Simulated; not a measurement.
**One crystal, many levels of theory: Ga2AsP (zincblende [001] superlattice) (P-4m2)**

Wanted: a ladder of band gaps for Ga2AsP (zincblende [001] superlattice) (P-4m2), from density functionals to G0W0.

Method: density functionals, hybrids and G0W0, plane waves, PAW.

The structure was built from a prototype and need not be the compound's stable phase.

## 1. Starting point

Symmetry: P-4m2, No. 115, tetragonal system. Conventional cell: a = 3.926 Å, b = 3.926 Å, c = 11.077 Å, α = 90.00°, β = 90.00°, γ = 90.00°. Nearest to Ga lie 2 P at 2.37 Å and 2 As at 2.43 Å. As has 4 Ga at 2.43 Å nearest. Ga has 4 As at 2.43 Å nearest. P has 4 Ga at 2.37 Å nearest. Ga has 4 P at 2.37 Å nearest. It derives from GaAs. Farther neighbours are not listed.

The structure was relaxed with PBEsol. The runs that relaxed it are not among those shown.

The logs state that the PAW files were generated under PBE.

## 2. PBEsol on the 6×6×2 mesh

Levels along a band path and on the mesh show where this functional puts the band edges.

This step: DFT, PBEsol, plane waves, PAW; PAW set soft_1.

The input, input.yaml:

```yaml
crystal:
  lattice:
    - [3.9259473074, 0.0, 0.0]
    - [0.0, 3.9259473074, 0.0]
    - [0.0, 0.0, 11.0769864183]
  atoms:
    - { symbol: Ga, position: [0.0, 0.0, 0.0602152032] }
    - { symbol: As, position: [0.5, 0.0, 0.1898820111] }
    - { symbol: Ga, position: [0.5, 0.5, 0.3193599712] }
    - { symbol: As, position: [0.0, 0.5, 0.4488379313] }
    - { symbol: Ga, position: [0.0, 0.0, 0.5785047392] }
    - { symbol: P, position: [0.5, 0.0, 0.6988655742] }
    - { symbol: Ga, position: [0.5, 0.5, 0.8193599712] }
    - { symbol: P, position: [0.0, 0.5, 0.9398543682] }
kpoints:
  mp_grid: { grid: [6, 6, 2] }
  band_path:
    path:
      - [[0.0, 0.0, 0.0], [0.0, 0.5, 0.0], [0.5, 0.5, 0.0], [0.0, 0.0, 0.0], [0.0, 0.0, 0.5], [0.0, 0.5, 0.5], [0.5, 0.5, 0.5], [0.0, 0.0, 0.5]]
      - [[0.0, 0.5, 0.0], [0.0, 0.5, 0.5]]
      - [[0.5, 0.5, 0.0], [0.5, 0.5, 0.5]]
    npoints: 10
hamiltonian:
  xc: pbesol
  pseudopotentials: { kind: paw, paw: { folder: soft_1 }, xc_functional: pbe }
scf:
  occupations: { method: fermi_dirac, width: 0.02 }
  n_extra_bands: 6
output:
  eigenvalues: true
  forces: true
  stress: true
  write_density: true
  write_potential: true
  elf: true
  volumetric_format: npy
```

Run with:

```bash
dft run input.yaml --threads 8 --pin off --max-ram 17510MiB --backend cpu --events-out ev --progress --plain --runs-dir out
```

Numbers of over 12 decimals in the logs are rounded to 6 here.

The log of the run:

```text
scf.n_extra_bands = 6 over 46 filled bands (N_el = 92.0): the run solves 52 bands
Engine: dft, aarch64-unknown-linux-gnu
Pseudopotentials: kind: paw
Pseudopotential: Ga, paw, valence charge 13, recommended cutoff 420 eV (normal), soft_1/Ga.paw
Pseudopotential: As, paw, valence charge 15, recommended cutoff 420 eV (normal), soft_1/As.paw
Pseudopotential: P, paw, valence charge 5, recommended cutoff 420 eV (normal), soft_1/P.paw
Functional definition: PBEsol
  exchange = pbesol_x
  correlation = pbesol_c
Crystal: 8 atoms, lattice volume = 170.730 Å³
Basis set: ecut = 420 eV, 3357 PW (Γ), exchange–correlation on 54×54×150 points (8 copies of the dense FFT grid, shifted against one another)
Bands: 52, of which v1, the nominal top of the filled ones, is band 46 counted from 1 (45 counted from 0)
Symmetry: 8 space group operations
Space group: P-4m2 (ITA 115), of the structure as read, at distance tolerance 5.5e-5 Å
k-points: 20 of 72
Non-local potential: Ga, projectors of the file, l = 0: 2, l = 1: 2, l = 2: 3, l = 3: 1
Non-local potential: As, projectors of the file, l = 0: 2, l = 1: 2, l = 2: 3, l = 3: 1
Non-local potential: P, projectors of the file, l = 0: 2, l = 1: 2, l = 2: 1
PAW form: soft (Blöchl's): semilocal exchange-correlation on the pseudo side does not see the compensation charge
PAW frozen core: Ga, regenerated for the run's functional, and the local potential with it (the file was generated under x = pbe(κ = 0.804, μ = 0.219515), c = pbe(β = 0.066725))
PAW frozen core: As, regenerated for the run's functional, and the local potential with it (the file was generated under x = pbe(κ = 0.804, μ = 0.219515), c = pbe(β = 0.066725))
PAW frozen core: P, regenerated for the run's functional, and the local potential with it (the file was generated under x = pbe(κ = 0.804, μ = 0.219515), c = pbe(β = 0.066725))
PAW one-centre angular grid: Ga, 590 points (default); XC on 64 Gauss nodes
PAW one-centre angular grid: As, 590 points (default); XC on 64 Gauss nodes
PAW one-centre angular grid: P, 110 points (default); XC on 64 Gauss nodes
Initial density: superposition of atomic densities (chi_scale 0.1, normalization cell, long waves kept (reshape's long-wave potential 0.28 eV rms))
Initial wavefunctions: pseudopotential atomic-orbital guess
Functional: x = pbesol(κ = 0.804, μ = 0.123457), c = pbesol(β = 0.046)
SCF iter   1: F=—  HF=-26082.462980 eV  |F-HF|=—  |Δ(HF+E_count)|=         —  Δρ=4.50e-2  dr2=3.08e0  ethr=3.10e-3  ⟨swp⟩=7.2  Hψ=4149  notcnv=0
preconditioner: auto → Resta (q_TF=auto, 2.461 Å⁻¹)  ε∞=4.2  [insulator: Δε(μ)=0.938 eV  Ē_g=13.473 eV  σ=0.020 eV  W_gap=1.00  n_scr=48 (ndim 8)  ℏωp=24.1 eV  f_vac=0.000  D(μ)=0.00/eV (n_scr^D=0)  ε∞_Penn≈4.2]
SCF iter   2: F=—  HF=-26081.939522 eV  |F-HF|=—  |Δ(HF+E_count)|=   5.23e-1  Δρ=2.50e-2  dr2=7.28e-1  ethr=3.10e-3  ⟨swp⟩=2.5  Hψ=1363  notcnv=0  defer=34
SCF iter   3: F=—  HF=-26081.783411 eV  |F-HF|=—  |Δ(HF+E_count)|=   1.56e-1  Δρ=4.72e-3  dr2=7.14e-2  ethr=7.91e-4  ⟨swp⟩=2.8  Hψ=1761  notcnv=0  defer=34
SCF iter   4: F=—  HF=-26081.772751 eV  |F-HF|=—  |Δ(HF+E_count)|=   1.07e-2  Δρ=1.56e-3  dr2=6.51e-3  ethr=7.77e-5  ⟨swp⟩=3.0  Hψ=2079  notcnv=0  defer=34
SCF iter   5: F=—  HF=-26081.773208 eV  |F-HF|=—  |Δ(HF+E_count)|=   4.56e-4  Δρ=9.93e-4  dr2=1.38e-3  ethr=7.07e-6  ⟨swp⟩=2.1  Hψ=2063  notcnv=0  defer=34
SCF iter   6: F=—  HF=-26081.773862 eV  |F-HF|=—  |Δ(HF+E_count)|=   6.55e-4  Δρ=3.40e-4  dr2=1.75e-4  ethr=1.50e-6  ⟨swp⟩=2.0  Hψ=1808  notcnv=0  defer=34
SCF iter   7: F=—  HF=-26081.773826 eV  |F-HF|=—  |Δ(HF+E_count)|=   3.69e-5  Δρ=8.07e-5  dr2=8.85e-6  ethr=1.90e-7  ⟨swp⟩=2.0  Hψ=1926  notcnv=0  defer=34
SCF iter   8: F=—  HF=-26081.773855 eV  |F-HF|=—  |Δ(HF+E_count)|=   2.91e-5  Δρ=3.42e-5  dr2=1.18e-6  ethr=9.62e-9  ⟨swp⟩=2.0  Hψ=1952  notcnv=0  defer=34
SCF iter   9: F=-26081.773858 eV  HF=-26081.773858 eV  |F-HF|=8.33e-8  |Δ(HF+E_count)|=   3.31e-6  Δρ=6.64e-6  dr2=6.87e-8  ethr=1.09e-10  ⟨swp⟩=16.1  Hψ=8933  notcnv=0
SCF 1 converged in 9 iterations: F = -26081.773858 eV  dr2 = 6.87e-8
[...]
NSCF: frozen V_eff on 93 k-points
SCF converged after 9 iterations
Free energy (F): -26081.773858 eV
Harris-Foulkes:  -26081.773858 eV  (|F-HF|=8.33e-8)
Internal energy: -26081.773858 eV  (E = F + TS)
E sigma→0 (E₀):  -26081.773858 eV
Fermi energy:    8.019438 eV
--- Per-component energies (eV) ---
  E_band       = -767.663604
  E_kinetic    = 781.269527
  E_local      = -11595.755180  (includes V_loc(G=0)·N_el)
  E_nonlocal   = -1086.532191
  E_hartree    = 6749.855311
  E_xc         = -536.080200
  E_vxc        = -494.478971  (∫ρ·V_xc dr)
  E_paw        = -12837.869719  (= ΣΔE_a)
  E_vpaw       = -1871.865710  (= ΣTr[D̂ρ^β])
  E_aug_tail   = -0.000843  (compensation charges beyond the density's cutoff)
  E_ewald      = -7562.137532
  E_core_change = 5.476969  (= ΣΔE_core)
  E_smearing   = -0.000000  (= −TS)
  E_closure    = -0.000000  (closes the sum)
  Σ components = -26081.773858   (vs F -26081.773858, Δ=0.00e0)
--- Forces (eV/Å), atoms counted from 1 ---
  atom   1  Ga     0.00000000     0.00000000     0.00055098
  atom   2  As    -0.00000000     0.00000000     0.00040220
  atom   3  Ga    -0.00000000     0.00000000     0.00000000
  atom   4  As    -0.00000000     0.00000000    -0.00040220
  atom   5  Ga     0.00000000     0.00000000    -0.00055098
  atom   6  P     -0.00000000     0.00000000    -0.00041016
  atom   7  Ga     0.00000000     0.00000000     0.00000000
  atom   8  P     -0.00000000     0.00000000     0.00041016
  max |Σ_I F_I| component: 1.69e-26 eV/Å
--- Stress (GPa, compression-positive) ---
       -0.000623       0.000000       0.000000
        0.000000      -0.000623       0.000000
        0.000000       0.000000       0.001046
  P = ⅓ Tr σ = -0.0001 GPa (-0.001 kbar)
--- Band table (eV; the first three rows and the last of 20) ---
  k-point 0: bands = [... 42 lower, 5.8078, 7.4477, 7.4868, 7.4868, 8.5367, 8.8386, 8.8989, 9.4214, ... 2 higher]
  k-point 1: bands = [... 42 lower, 6.6325, 6.6325, 6.9747, 6.9747, 8.7548, 8.8768, 9.7197, 9.7669, ... 2 higher]
  k-point 2: bands = [... 42 lower, 5.8107, 5.9400, 6.7624, 7.3795, 9.1061, 9.6528, 10.0010, 10.0482, ... 2 higher]
  k-point 19: bands = [... 42 lower, 4.2939, 4.3467, 4.4423, 4.4423, 9.8664, 9.8664, 10.1732, 10.1732, ... 2 higher]
```

Run time: 8.7 s. Hardware: 8 threads of Arm Neoverse V2, shared host; peak memory 1 GiB.

This step gave:

```
pressure             : -6.69e-5 GPa
filled bands         : 46
gap                  : 1.050 eV
valence top at       : Γ
conduction bottom at : Γ
least direct gap     : 1.050 eV
```

Over mesh and path the gap is 1.050 eV, direct, at k = Γ.

## 3. PBEsol+SOC on the 6×6×2 mesh

This run has two-component orbitals with spin-orbit coupling.

This step: DFT, PBEsol with spin-orbit coupling, plane waves, PAW; PAW set soft_1.

The input, input.yaml:

```yaml
crystal:
  lattice:
    - [3.9259473074, 0.0, 0.0]
    - [0.0, 3.9259473074, 0.0]
    - [0.0, 0.0, 11.0769864183]
  atoms:
    - { symbol: Ga, position: [0.0, 0.0, 0.0602152032] }
    - { symbol: As, position: [0.5, 0.0, 0.1898820111] }
    - { symbol: Ga, position: [0.5, 0.5, 0.3193599712] }
    - { symbol: As, position: [0.0, 0.5, 0.4488379313] }
    - { symbol: Ga, position: [0.0, 0.0, 0.5785047392] }
    - { symbol: P, position: [0.5, 0.0, 0.6988655742] }
    - { symbol: Ga, position: [0.5, 0.5, 0.8193599712] }
    - { symbol: P, position: [0.0, 0.5, 0.9398543682] }
kpoints:
  mp_grid: { grid: [6, 6, 2] }
  band_path:
    path:
      - [0.0, 0.0, 0.0]
      - [0.0, 0.5, 0.0]
      - [0.5, 0.5, 0.0]
      - [0.0, 0.0, 0.5]
      - [0.0, 0.5, 0.5]
      - [0.5, 0.5, 0.5]
    npoints: 1
hamiltonian:
  xc: pbesol
  pseudopotentials: { kind: paw_fr, paw: { folder: soft_1 }, xc_functional: pbe }
scf:
  occupations: { method: fermi_dirac, width: 0.02 }
  n_extra_bands: 12
magnetization:
  noncollinear: true
  spin_orbit: true
output:
  eigenvalues: true
  forces: true
  stress: true
```

The log of the run:

```text
[...]
non-collinear run that drives no moment, with spin-orbit: no starting moment large enough to seed its density (crystal.atoms[].spin), no starting occupations that ask for one, no magnetisation constraint and no magnetic field, so the semilocal B_xc is pinned to zero
Crystal: 8 atoms, lattice volume = 170.730 Å³
Basis set: ecut = 420 eV, 3357 PW (Γ), exchange–correlation on 54×54×150 points (8 copies of the dense FFT grid, shifted against one another)
Bands: 104, of which v1, the nominal top of the filled ones, is band 92 counted from 1 (91 counted from 0)
Symmetry: 8 space group operations + 8 with time reversal
[...]
k-points: 20 of 72
Projection manifold: j_resolved (fully-relativistic pseudo-atomic orbitals)
[...]
atom   4  As    -0.00000000     0.00000000    -0.00049066
  atom   5  Ga     0.00000000     0.00000000    -0.00036061
  atom   6  P      0.00000000     0.00000000    -0.00054433
  atom   7  Ga    -0.00000000     0.00000000     0.00000000
  atom   8  P      0.00000000     0.00000000     0.00054433
  max |Σ_I F_I| component: 1.14e-24 eV/Å
--- Stress (GPa, compression-positive) ---
       -0.014401       0.000000       0.000000
        0.000000      -0.014401       0.000000
       -0.000000       0.000000      -0.011237
  P = ⅓ Tr σ = -0.0133 GPa (-0.133 kbar)
--- Band table (eV; the first three rows and the last of 20) ---
  k-point 0: bands = [... 88 lower, 7.5324, 7.5324, 7.5658, 7.5658, 8.5376, 8.5376, 8.8383, 8.8383, ... 8 higher]
  k-point 1: bands = [... 88 lower, 6.9041, 6.9041, 7.0459, 7.0459, 8.7546, 8.7546, 8.8764, 8.8764, ... 8 higher]
  k-point 2: bands = [... 88 lower, 6.7509, 6.7606, 7.3844, 7.3872, 9.1052, 9.1061, 9.6481, 9.6555, ... 8 higher]
  k-point 19: bands = [... 88 lower, 4.4340, 4.4340, 4.4638, 4.4638, 9.8498, 9.8498, 9.8816, 9.8816, ... 8 higher]
[key lines of the parts left out:]
SCF converged after 10 iterations
Magnetization: |M| = 0.0000 μB,  M = (+0.0000, +0.0000, +0.0000) μB
Free energy (F): -26082.325719 eV
Fermi energy:    8.053405 eV
```

It took 23 s on 8 threads; peak memory 3 GiB; 3 min of CPU time.

Numbers from this step:

* pressure: -0.01335 GPa
* gap: 0.9717 eV
* valence top at: Γ
* conduction bottom at: Γ
* least direct gap: 0.9717 eV

Over mesh and listed points the gap is 0.972 eV, direct, at k = Γ. PBEsol+SOC against PBEsol: 0.972 − 1.050 = −0.078 eV, with the same mesh, set of files (read in its fully relativistic form for the spin-orbit run) and cutoff, and both edges at the same k points. The spin-orbit run sees mesh and listed points alone, so its gap is an upper bound: the coupling can move an edge off these points, the more so as this crystal has no centre of inversion, and the change over the zone, its sign included where it is small, is not known.

(Continued in part 2 of 2.)

[Paths, hosts, dates, memory and timing lines, banners, echoed tables and standing remarks are left out of the program output.]

[Logs are printed without paths, hosts, clocks, repeated set-up lines and the standing remarks that a program may print on its own settings, such as how far it seeks lower states.]

[Runs of the session that timed out or met a known fault of the program may be left out.]

[Cells called generated may have been cut or substituted from an entry of the Crystallography Open Database or the Materials Project.]

[Hosts, paths, dates, database ids (printed as entryN), source tags and the programs' standing remarks are cut or masked in the printed files.]

[Where an RPA ε∞ is given, it is that of the G0W0 mesh and is not shown converged in it. Names of k-points follow the symmetry that the program found, which can be lower than the space group named. Band edges on a path are those of the sampled points; other points can move an edge, and change direct to indirect where valleys lie close.]

[Hybrid gaps are those of their k-mesh and are not shown converged in it.]
